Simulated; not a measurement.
PtS2 built on the CdCl2 prototype at its r2SCAN+rVV10 geometry, run at 3 levels of theory. The cell comes from a prototype generator: it can be a known phase or a hypothetical one. Spin polarisation is off.

The LDA input:
```yaml
crystal:
  lattice:
    - [1.7644428793, 1.0187015713, 5.5230471123]
    - [-1.7644428793, 1.0187015713, 5.5230471123]
    - [0.0, -2.0374031427, 5.5230471123]
  atoms:
    - { symbol: Pt, position: [0.0, 0.0, 0.0] }
    - { symbol: S, position: [0.2583047974, 0.2583047974, 0.2583047974] }
    - { symbol: S, position: [0.7416952026, 0.7416952026, 0.7416952026] }
kpoints:
  mp_grid: { grid: [8, 8, 8] }
  band_path:
    path:
      - [0.0, 0.0, 0.0]
      - [0.5, 0.5, 0.5]
      - [0.8106532212, 0.1893467788, 0.5]
      - [0.5, -0.1893467788, 0.1893467788]
      - [0.5, 0.0, 0.0]
      - [0.3446733894, -0.3446733894, 0.0]
      - [0.6553266106, 0.0, 0.3446733894]
      - [0.5, 0.0, 0.5]
      - [0.192708, 0.192708, 0.367188]
      - [0.0, 0.242188, -0.242188]
      - [0.25, 0.25, -0.5]
    npoints: 1
hamiltonian:
  xc: lda
scf:
  occupations: { method: fixed }
  n_extra_bands: 4
output:
  forces: true
  stress: true
  eigenvalues: true
  write_density: true
  write_potential: true
  elf: true
  volumetric_format: npy
```

Main results, then, where recorded, the levels near the gap in eV from the Fermi energy (columns number the bands from 0), one row a point of the path (Γ, T, H₂, H₀, L, S₀, S₂, F, (0.193, 0.193, 0.367), Γ–S₀ (0.70), (1/4, 1/4, -1/2)):
```
Crystal: 3 atoms, lattice volume = 59.564 Å³
Symmetry: 12 space group operations
Space group: R-3m (ITA 166)
```
```
Basis set: ecut = 420 eV, 1171 PW (Γ), FFT grids on a1−a2, a2, −a2+a3
k-points: 65 of 512
SCF converged after 6 iterations
Free energy (F): -13985.264194 eV
Fermi energy:    9.002134 eV
--- Forces (eV/Å), atoms counted from 1 ---
  atom   1  Pt      0.00000      0.00000      0.00000
  atom   2  S       0.00000      0.00000      0.43999
  atom   3  S       0.00000      0.00000    -0.43999
--- Stress (GPa, compression-positive) ---
       -3.470016       0.000000       0.000000
        0.000000      -3.470016       0.000000
        0.000000       0.000000      -3.804826
  P = ⅓ Tr σ = -3.5816 GPa (-35.816 kbar)
```
```tsv
band_12	band_13	band_14	band_15	band_16	band_17
-0.613	-0.613	-0.108	2.710	2.710	5.239
-0.960	-0.757	-0.757	2.854	2.854	5.619
-2.673	-1.281	-1.013	1.495	1.858	6.305
-2.673	-1.281	-1.013	1.495	1.858	6.305
-2.337	-2.213	-2.125	2.049	2.323	5.821
-2.747	-1.150	-1.134	1.452	1.850	6.260
-2.747	-1.150	-1.134	1.452	1.850	6.260
-2.533	-2.195	-1.620	2.766	2.815	4.176
-1.069	-0.610	0.047	1.360	2.435	6.431
-2.505	-1.777	-0.581	0.933	2.511	6.458
-1.105	-0.818	-0.121	0.964	2.369	6.028
```

LDA gives an indirect gap of 0.89 eV, from k = (0.193, 0.193, 0.367) to Γ–S₀ (0.70 of the way from Γ); the least direct gap is 1.08 eV at k = (1/4, 1/4, -1/2). The lowest empty level at k = (1/4, 1/4, -1/2) lies only 31 meV higher, so the place of the conduction bottom isn't settled.

DDH-PBE0. Against the first input these blocks differ (the band path and keys that only write files left aside):
```yaml
crystal:
  # lattice and atoms as above
  host: atoms
kpoints:
  mp_grid: { grid: [6, 6, 6] }
hamiltonian:
  xc:
    exchange: pbe
    correlation: pbe
    exx: { coeff: inverse_dielectric }
```

```
ε∞ on k-mesh 4×4×4 of a primitive cell: xx 14.9287, yy 14.9287, zz 6.7967; 3/Tr ε∞, of that cell with its empty space = 0.08184630283742889
Basis set: ecut = 420 eV, 1171 PW (Γ), FFT grids on a1−a3, a2−a3, a3
k-points: 32 of 216
hybrid outer 1: dexx = +1.068e-3 eV, tail = 1.21e-6 eV
hybrid outer 2: dexx = +6.275e-9 eV, tail = 2.54e-9 eV, Δε = 3.63e-4 eV, ΔF = 2.58e-4 eV/Å
hybrid SCF converged: 2 outer / 10 inner (+4 warm-up)
Free energy (F): -14328.461813 eV
Fermi energy:    8.970104 eV
--- Forces (eV/Å), atoms counted from 1 ---
  atom   1  Pt      0.00000      0.00000      0.00000
  atom   2  S       0.00000      0.00000      0.10106
  atom   3  S       0.00000      0.00000    -0.10106
--- Stress (GPa, compression-positive) ---
        2.269332       0.000000       0.000000
        0.000000       2.269332       0.000000
        0.000000       0.000000       1.542925
  P = ⅓ Tr σ = 2.0272 GPa (20.272 kbar)
```
```tsv
band_12	band_13	band_14	band_15	band_16	band_17
-0.630	-0.630	-0.089	3.207	3.207	5.918
-1.094	-0.778	-0.778	3.356	3.356	6.311
-2.760	-1.447	-1.153	2.053	2.401	7.056
-2.760	-1.447	-1.153	2.053	2.401	7.056
-2.418	-2.288	-2.288	2.615	2.842	6.548
-2.828	-1.308	-1.290	2.009	2.395	7.016
-2.828	-1.308	-1.290	2.009	2.395	7.016
-2.616	-2.389	-1.684	3.292	3.376	4.939
-1.105	-0.660	-0.004	1.875	2.939	7.146
-2.649	-1.954	-0.692	1.467	3.065	7.205
-1.157	-0.893	-0.194	1.496	2.880	6.769
```

With DDH-PBE0 the valence top lies at k = (1/6, 1/6, 1/3) and the conduction bottom at Γ–S₀ (0.70 of the way from Γ), 1.47 eV higher; the smallest vertical gap, at k = (1/4, 1/4, -1/2), is 1.69 eV. The lowest empty level at k = (1/4, 1/4, -1/2) lies only 29 meV higher, so the place of the conduction bottom isn't settled. With the atoms held, the mean pressure is +2.0 GPa (compression positive). (The program warns that its thresholds are loose for a hybrid's stress.)

Problem. Another run on the same cell gave
```
Basis set: ecut = 420 eV, 1171 PW (Γ), FFT grids on a1−a2, a2, −a2+a3
k-points: 32 of 216
hybrid outer 1: dexx = +1.603e0 eV, tail = 1.25e-2 eV
hybrid outer 2: dexx = +6.975e-4 eV, tail = 1.15e-4 eV, Δε = 2.62e-2 eV, ΔF = 3.33e-2 eV/Å
hybrid outer 3: dexx = +4.489e-5 eV, tail = 5.58e-6 eV, Δε = 1.08e-2 eV, ΔF = 3.42e-3 eV/Å
hybrid outer 4: dexx = +8.173e-8 eV, tail = 7.78e-8 eV, Δε = 2.96e-4 eV, ΔF = 1.08e-4 eV/Å
hybrid SCF converged: 4 outer / 25 inner (+5 warm-up)
Free energy (F): -14167.684177 eV
Fermi energy:    6.883075 eV
--- Forces (eV/Å), atoms counted from 1 ---
  atom   1  Pt      0.00000      0.00000      0.00000
  atom   2  S       0.00000      0.00000      0.28880
  atom   3  S       0.00000      0.00000    -0.28880
--- Stress (GPa, compression-positive) ---
        1.192396       0.000000       0.000000
        0.000000       1.192396       0.000000
        0.000000       0.000000       4.056740
  P = ⅓ Tr σ = 2.1472 GPa (21.472 kbar)
```
```tsv
band_12	band_13	band_14	band_15	band_16	band_17
-0.535	-0.535	0.000	9.524	9.524	12.401
-2.664	-0.740	-0.740	9.723	9.723	12.973
-4.014	-3.169	-2.449	8.282	8.776	14.463
-4.014	-3.169	-2.449	8.282	8.776	14.463
-4.035	-3.151	-3.087	9.117	9.200	13.610
-4.005	-3.050	-2.684	8.194	8.788	14.238
-4.005	-3.050	-2.684	8.194	8.788	14.238
-3.893	-3.342	-2.271	9.870	10.055	11.500
-1.833	-0.955	-0.384	7.894	9.333	14.044
-3.790	-3.662	-1.882	7.349	9.764	14.750
-2.073	-1.456	-0.787	7.542	9.335	13.942
```
Which level of theory and mesh gave it?

Solution. It is Hartree-Fock, judged by the exchange loop and the size of the gap (a near hybrid could fit too), on 6×6×6; the blocks that differ from the first input, but for the band path:
```yaml
kpoints:
  mp_grid: { grid: [6, 6, 6] }
hamiltonian:
  xc: hf
```
With Hartree-Fock the valence top lies at Γ and the conduction bottom at Γ–S₀ (0.70 of the way from Γ), 7.35 eV higher; the smallest vertical gap, at k = (0.193, 0.193, 0.367), is 8.28 eV. The mean pressure at these positions is +2.1 GPa, compression counted positive. (The program warns that its thresholds are loose for a hybrid's stress.)

Small level splittings and stresses of the hybrids carry the error of their coarser meshes.

Totals of different functionals can't be compared.

No spin-orbit coupling is included; it can move band edges with weight on the heavy atoms by tenths of an eV.

Time and hardware: 7 timed runs behind this (inputs of 3 atoms) took 3.1 s to 3.9 min of wall time each (median 42 s), on 2 threads of Arm Neoverse V1. Of these: LDA single point, 3.1 s; PBE band structure, 3.9 s; r2SCAN+rVV10 relaxation, 42 s. Launch command: `dft run input.yaml --threads 2 --pin off --max-ram 2211MiB --backend cpu --events-out ev --progress --plain --runs-dir out`. Each time covers all that its run computed. The machines were shared, and the program was a development build.
